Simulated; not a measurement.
# Formulas on structure types

Method: DFT r2SCAN, scalar-relativistic, plane waves, PAW. Settings: cutoff 500 eV, Γ-centred meshes no coarser than 0.19 Å⁻¹ for metals and 0.3 Å⁻¹ for insulators (2π included), Gaussian smearing.

Each formula was placed on the sites of the named type and relaxed at zero pressure without lowering the symmetry. No run is spin-polarised. The smearing is 0.1 eV for metals and 0.01 to 0.02 eV otherwise. Formation energies are uncorrected and refer to the elements' standard structures at the same level.

For metals, differences of a few meV/atom aren't resolved.

```tsv
formula	started on type	final group	a or a / b (Å)	c (Å)	V (Å³/atom)	E over elements (eV/atom)	gap on mesh (eV)
Ru	bcc	Im-3m	3.03	3.03	13.9	0.66	0.00
Cr	simple cubic	Pm-3m	2.32	2.32	12.5	1.35	0.00
Ru	alpha-mercury	Fm-3m	3.78	3.78	13.6	0.13	0.00
Ru	beta-tin	I4_1/amd	4.67	2.79	15.2	0.94	0.00
Cr	graphite	P6_3/mmc	3.79	4.33	13.5	1.39	0.00
Ru	omega	P6/mmm	4.24	2.67	13.8	?	0.00
```

(1) E over elements (eV/atom) of Ru on the omega type?

Results:

(1) 0.27

Timing: 8 timed runs behind this took 9.9 s to 2.8 min of wall time each (median 24 s), on 1 to 4 threads (processor not recorded). The program was a development build.
